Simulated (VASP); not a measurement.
# ZnS in VASP: one cell, several levels of theory, part 2 of 2

VASP 6.6.1, plane waves, PAW. The steps go on from the part before.

## 3. r2SCAN at this geometry

Contents of INCAR:

```
ENCUT = 520.000000
SIGMA = 0.010000
EDIFF = 1.00e-07
ALGO = Normal
METAGGA = R2SCAN
PREC = Accurate
IBRION = -1
ISIF = 2
ISMEAR = 0
NBANDS = 16
NELM = 120
NSW = 0
LASPH = .TRUE.
LCHARG = .TRUE.
LELF = .TRUE.
LWAVE = .FALSE.
LREAL = .FALSE.
```

Contents of KPOINTS:

```
KPOINTS created by Atomic Simulation Environment
0
Gamma
8 8 8
0 0 0
```

Contents of KPOINTS_OPT:

```
special points
6
Reciprocal
0.0000000000 0.0000000000 0.0000000000 1
-0.5000000000 -0.5000000000 0.0000000000 1
-0.3750000000 -0.3750000000 0.2500000000 1
-0.3750000000 0.0000000000 0.3750000000 1
0.0000000000 0.0000000000 0.5000000000 1
-0.5000000000 -0.2500000000 0.2500000000 1
```

Contents of POSCAR:

```
Zn S
 1.0000000000000000
     0.0000000000000000    2.6940858315445904    2.6940858315445904
     2.6940858315445904    0.0000000000000000    2.6940858315445904
     2.6940858315445904    2.6940858315445904    0.0000000000000000
 Zn  S
   1   1
Cartesian
  0.0000000000000000  0.0000000000000000  0.0000000000000000
  1.3470429157722950  1.3470429157722950  1.3470429157722950
```

Run with:

```console
mpirun -np 1 vasp_std
```

Printed to the terminal (iteration lines stand in OSZICAR):

```text
POSCAR found type information on POSCAR ZnS
 POSCAR found :  2 types and       2 ions
 -----------------------------------------------------------------------------
|                                                                             |
|                                                                             |
|     You enforced a specific xc type in the INCAR file but a different       |
|     I HOPE YOU KNOW WHAT YOU ARE DOING!                                     |
|                                                                             |
 -----------------------------------------------------------------------------

 LDA part: xc-table for (None), standard interpolation
 POSCAR, INCAR and KPOINTS ok, starting setup
 FFT: planning ... GRIDC
 FFT: planning ... GRID_SOFT
 FFT: planning ... GRID
 WAVECAR not read
 entering main loop
 Start KPOINTS_OPT (optional k-point list driver)
k-point batch [1-6\6]
```

OSZICAR:

```text
N       E                     dE             d eps       ncg     rms          rms(c)
DAV:   1     0.761539457124E+02    0.76154E+02   -0.91322E+03   928   0.136E+03
DAV:   2    -0.159228591220E+02   -0.92077E+02   -0.85666E+02  1056   0.266E+02
DAV:   3    -0.218776052736E+02   -0.59547E+01   -0.59316E+01  1160   0.658E+01
DAV:   4    -0.219367256925E+02   -0.59120E-01   -0.59111E-01  1168   0.685E+00
DAV:   5    -0.219373742525E+02   -0.64856E-03   -0.64855E-03  1144   0.669E-01    0.723E+00
DAV:   6    -0.188796121528E+02    0.30578E+01   -0.14593E+00   992   0.374E+01    0.643E+00
DAV:   7    -0.188490848330E+02    0.30527E-01   -0.42491E-01  1168   0.105E+01    0.373E+00
DAV:   8    -0.188645572398E+02   -0.15472E-01   -0.32113E-02  1192   0.170E+00    0.118E+00
DAV:   9    -0.188660626222E+02   -0.15054E-02   -0.31864E-03  1192   0.130E+00    0.107E-01
DAV:  10    -0.188661778417E+02   -0.11522E-03   -0.85791E-04  1104   0.308E-01    0.739E-02
DAV:  11    -0.188662147165E+02   -0.36875E-04   -0.22997E-04  1176   0.402E-01    0.417E-02
DAV:  12    -0.188662220123E+02   -0.72959E-05   -0.82280E-05  1168   0.234E-01    0.112E-02
DAV:  13    -0.188662222209E+02   -0.20856E-06   -0.56251E-06  1192   0.330E-02    0.632E-03
DAV:  14    -0.188662262816E+02   -0.40607E-05   -0.60839E-07  1328   0.134E-02    0.229E-03
DAV:  15    -0.188662265208E+02   -0.23918E-06   -0.13761E-07   576   0.501E-03    0.102E-03
DAV:  16    -0.188662266308E+02   -0.11005E-06   -0.47938E-08   552   0.197E-03    0.103E-03
DAV:  17    -0.188662268498E+02   -0.21899E-06   -0.12124E-08   528   0.205E-03    0.304E-04
DAV:  18    -0.188662267805E+02    0.69293E-07   -0.53784E-09   504   0.204E-03
   1 F= -.18866227E+02 E0= -.18866227E+02  d E =-.175478E-24
       N       E                     dE             ncg
DAV:   1     0.795671762456E+03   -0.31749E+04      192
DAV:   2     0.202698596044E+03   -0.59297E+03      232
DAV:   3     0.163498388167E+03   -0.39200E+02      264
DAV:   4     0.163147798165E+03   -0.35059E+00      224
DAV:   5     0.163144381900E+03   -0.34163E-02      256
DAV:   6     0.163144324875E+03   -0.57024E-04      232
DAV:   7     0.163144323674E+03   -0.12016E-05      256
DAV:   8     0.163144323647E+03   -0.26836E-07      184
```

From OUTCAR:

```text
k-points           NKPTS =     29   k-points in BZ     NKDIM =     29   number of bands    NBANDS=     16

   NELECT =      18.0000    total number of electrons

   dimension x,y,z NGX =    28 NGY =   28 NGZ =   28
   dimension x,y,z NGXF=    56 NGYF=   56 NGZF=   56

  energy-cutoff  :      520.00
  volume of cell :       39.11
      direct lattice vectors                 reciprocal lattice vectors
     0.000000000  2.694085832  2.694085832    -0.185591711  0.185591711  0.185591711
     2.694085832  0.000000000  2.694085832     0.185591711 -0.185591711  0.185591711
     2.694085832  2.694085832  0.000000000     0.185591711  0.185591711 -0.185591711

 k-points in reciprocal lattice and weights: KPOINTS created by Atomic Simulation Env
   0.00000000  0.00000000  0.00000000       0.002
   0.12500000  0.00000000  0.00000000       0.016
   0.25000000  0.00000000  0.00000000       0.016
   0.37500000  0.00000000  0.00000000       0.016
   0.50000000  0.00000000  0.00000000       0.008
   0.12500000  0.12500000  0.00000000       0.012
   0.25000000  0.12500000  0.00000000       0.047
   0.37500000  0.12500000  0.00000000       0.047
[... 21 more k-points ...]

 E-fermi :   1.9821

 k-point     1 :       0.0000    0.0000    0.0000
  band No.  band energies     occupation
      1     -11.8251      2.00000
      2      -4.6210      2.00000
      3      -4.6210      2.00000
      4      -4.6210      2.00000
      5      -4.0637      2.00000
      6      -4.0637      2.00000
      7       1.9138      2.00000
      8       1.9138      2.00000
      9       1.9138      2.00000
     10       4.6296      0.00000
     11       8.8094      0.00000
     12       8.8097      0.00000
     13       8.8097      0.00000
     14      14.2281      0.00000
     15      14.2281      0.00000
     16      14.5070      0.00000

 k-point     2 :       0.1250    0.0000    0.0000
  band No.  band energies     occupation
      1     -11.7038      2.00000
      2      -4.6180      2.00000
      3      -4.5984      2.00000
      4      -4.5984      2.00000
      5      -4.0653      2.00000
      6      -4.0653      2.00000
      7       0.8214      2.00000
      8       1.7614      2.00000
      9       1.7614      2.00000
     10       5.4195      0.00000
     11       8.7146      0.00000
     12       9.0750      0.00000
     13       9.0752      0.00000
     14      13.6140      0.00000
     15      13.6140      0.00000
     16      15.3066      0.00000

 k-point     3 :       0.2500    0.0000    0.0000
  band No.  band energies     occupation
      1     -11.3873      2.00000
      2      -4.5646      2.00000
      3      -4.5483      2.00000
      4      -4.5483      2.00000
      5      -4.0621      2.00000
      6      -4.0621      2.00000
      7      -0.9572      2.00000
      8       1.4280      2.00000
      9       1.4280      2.00000
     10       5.9504      0.00000
     11       9.4038      0.00000
     12       9.4467      0.00000
     13       9.4469      0.00000
     14      13.4239      0.00000
     15      13.4239      0.00000
     16      14.7341      0.00000

 k-point     4 :       0.3750    0.0000    0.0000
  band No.  band energies     occupation
      1     -11.0282      2.00000
      2      -4.5073      2.00000
      3      -4.5073      2.00000
      4      -4.3330      2.00000
      5      -4.0455      2.00000
      6      -4.0454      2.00000
      7      -2.5499      2.00000
      8       1.1294      2.00000
      9       1.1295      2.00000
     10       5.8370      0.00000
     11       9.4006      0.00000
     12       9.4007      0.00000
     13      10.7758      0.00000
     14      14.4076      0.00000
     15      14.6166      0.00000
     16      14.6166      0.00000

 k-point     5 :       0.5000    0.0000    0.0000
  band No.  band energies     occupation
      1     -10.8634      2.00000
      2      -4.4938      2.00000
      3      -4.4937      2.00000
      4      -4.0336      2.00000
      5      -4.0336      2.00000
      6      -3.8629      2.00000
      7      -3.5414      2.00000
      8       1.0131      2.00000
      9       1.0132      2.00000
     10       5.7477      0.00000
     11       9.3022      0.00000
     12       9.3023      0.00000
     13      11.3651      0.00000
     14      14.8208      0.00000
     15      15.9984      0.00000
     16      15.9984      0.00000

 k-point     6 :       0.1250    0.1250    0.0000
  band No.  band energies     occupation
      1     -11.6633      2.00000
      2      -4.6394      2.00000
      3      -4.5792      2.00000
      4      -4.5792      2.00000
      5      -4.0807      2.00000
      6      -4.0520      2.00000
      7       0.8891      2.00000
      8       1.4911      2.00000
      9       1.4911      2.00000
     10       5.7746      0.00000
     11       8.0669      0.00000
     12       9.4720      0.00000
     13       9.4721      0.00000
     14      12.4868      0.00000
     15      14.4402      0.00000
     16      15.8556      0.00000

 k-point     7 :       0.2500    0.1250    0.0000
  band No.  band energies     occupation
      1     -11.4110      2.00000
      2      -4.6267      2.00000
      3      -4.5266      2.00000
      4      -4.5255      2.00000
      5      -4.0889      2.00000
      6      -4.0414      2.00000
      7      -0.4525      2.00000
      8       1.0975      2.00000
      9       1.1875      2.00000
     10       6.5143      0.00000
     11       7.9532      0.00000
     12       9.8446      0.00000
     13      10.0584      0.00000
     14      12.1622      0.00000
     15      14.4317      0.00000
     16      16.2841      0.00000

 k-point     8 :       0.3750    0.1250    0.0000
  band No.  band energies     occupation
      1     -11.0607      2.00000
      2      -4.5398      2.00000
      3      -4.4784      2.00000
      4      -4.4136      2.00000
      5      -4.0639      2.00000
      6      -4.0296      2.00000
      7      -2.0110      2.00000
      8       0.7574      2.00000
      9       0.8143      2.00000
     10       6.5340      0.00000
     11       8.6768      0.00000
     12      10.0284      0.00000
     13      10.1254      0.00000
     14      13.4749      0.00000
     15      15.2588      0.00000
     16      15.6508      0.00000

[... the tables of k-points 9 to 29 left out ...]

  Total        0.0175349      0.0175349      0.0175349     -0.0000000      0.0000000     -0.0000000
  in kB        0.7183726      0.7183726      0.7183726     -0.0000000      0.0000000     -0.0000000
  external PRESSURE =       0.7183726 kB  Pullay stress =       0.0000000 kB

 POSITION                                       TOTAL-FORCE (eV/Angst)
 -----------------------------------------------------------------------------------
      0.00000      0.00000      0.00000        -0.000000      0.000000      0.000000
      1.34704      1.34704      1.34704         0.000000     -0.000000     -0.000000
 -----------------------------------------------------------------------------------
    total drift:                                0.000011      0.000011      0.000011

  FREE ENERGIE OF THE ION-ELECTRON SYSTEM (eV)
  ---------------------------------------------------
  free  energy   TOTEN  =       -18.8662267805 eV

  energy  without entropy=      -18.8662267805  energy(sigma->0) =      -18.86622678
```

It took 78 s on 1 MPI rank of Intel Xeon Platinum 8488C, shared host; peak memory 0.18 GiB.

The levels at the points of KPOINTS_OPT are read from vasprun.xml.

Near the gap, in eV above the top of the last filled band v; c is the band after it:

```
point    v−1      v     c   c+1
    Γ   0.00   0.00  2.72  6.90
    X  -2.31  -2.31  3.71  4.48
    U  -3.23  -1.88  4.50  6.46
    K  -3.23  -1.88  4.50  6.46
    L  -0.90  -0.90  3.83  7.39
    W  -2.85  -2.82  6.05  6.64
```

r2SCAN gives a direct gap of 2.72 eV at Γ. Pressure: 0.07 GPa; the forces vanish within 0.01 eV/Å.

The maps below are laid out on this run's own conventional cell (a, b, c = 5.388, 5.388, 5.388 Å).

Density in a lattice plane of the grid's cell (edges 5.39 and 5.39 Å, at 0.000 of the third edge), which holds Zn.

Ten even steps from '0' (0.02 e/Å³) to '9' (19.77 e/Å³):
```
752000000000000000000025
210000000000000000000001
000000000000000000000000
000000000000000000000000
000000000000000000000000
000000000000000000000000
000000000000000000000000
000000000001210000000000
000000000025752000000000
000000000137973100000000
000000000025752000000000
000000000001210000000000
000000000000000000000000
000000000000000000000000
000000000000000000000000
000000000000000000000000
000000000000000000000000
210000000000000000000001
752000000000000000000025
973100000000000000000137
```
Columns run along the first of these edges and rows up along the second, over one cell in 24 and 20 even steps from the bottom left corner. Atoms in the plane (fractional): Zn at (0.00, 0.00), Zn at (0.50, 0.50).

ELF in the same plane.

Values, 12 rows by 12 columns:
```
0.03 0.11 0.18 0.22 0.14 0.04 0.02 0.04 0.13 0.22 0.18 0.11
0.17 0.18 0.31 0.47 0.37 0.14 0.05 0.14 0.37 0.47 0.30 0.18
0.12 0.22 0.47 0.59 0.47 0.22 0.12 0.22 0.47 0.59 0.47 0.22
0.05 0.13 0.37 0.47 0.31 0.18 0.17 0.18 0.31 0.47 0.37 0.13
0.02 0.04 0.13 0.22 0.18 0.11 0.03 0.11 0.18 0.22 0.14 0.04
0.01 0.02 0.05 0.12 0.17 0.03 0.06 0.03 0.17 0.12 0.05 0.02
0.02 0.04 0.13 0.22 0.18 0.11 0.03 0.11 0.18 0.22 0.14 0.04
0.05 0.14 0.37 0.47 0.30 0.18 0.17 0.18 0.31 0.47 0.37 0.14
0.12 0.22 0.47 0.59 0.47 0.22 0.12 0.22 0.47 0.59 0.47 0.22
0.17 0.18 0.31 0.47 0.37 0.13 0.05 0.13 0.37 0.47 0.31 0.18
0.03 0.11 0.18 0.22 0.14 0.04 0.02 0.04 0.13 0.22 0.18 0.11
0.06 0.03 0.17 0.12 0.05 0.02 0.01 0.02 0.05 0.12 0.17 0.03
```
Columns run along the first of these edges and rows up along the second, over one cell in 12 and 12 even steps from the bottom left corner. Atoms in the plane (fractional): Zn at (0.00, 0.00), Zn at (0.50, 0.50).

Both are smooth fields of the valence electrons: close to the nuclei they are not physical.

The highest ELF values outside the cores: 0.90 on the S–Zn line, 0.8 Å from S.

## 4. Results

What follows sums up all 2 parts.

| level | gap (eV) | pressure (GPa) |
| --- | --- | --- |
| PBE | 2.15 | 2.45 |
| r2SCAN | 2.72 | 0.07 |

**Reading.** The gap spans 2.15 eV (PBE) to 2.72 eV (r2SCAN). A measured gap is 3.839 eV (2 K; a printed reference work, data compilation). The misses are: PBE -1.69, r2SCAN -1.12 eV; r2SCAN comes nearest. The calculation is for fixed nuclei; the measurement holds lattice motion too. The pressure is highest with PBE (2.5 GPa) and lowest with r2SCAN (0.1 GPa), which orders the cells that they would relax to.
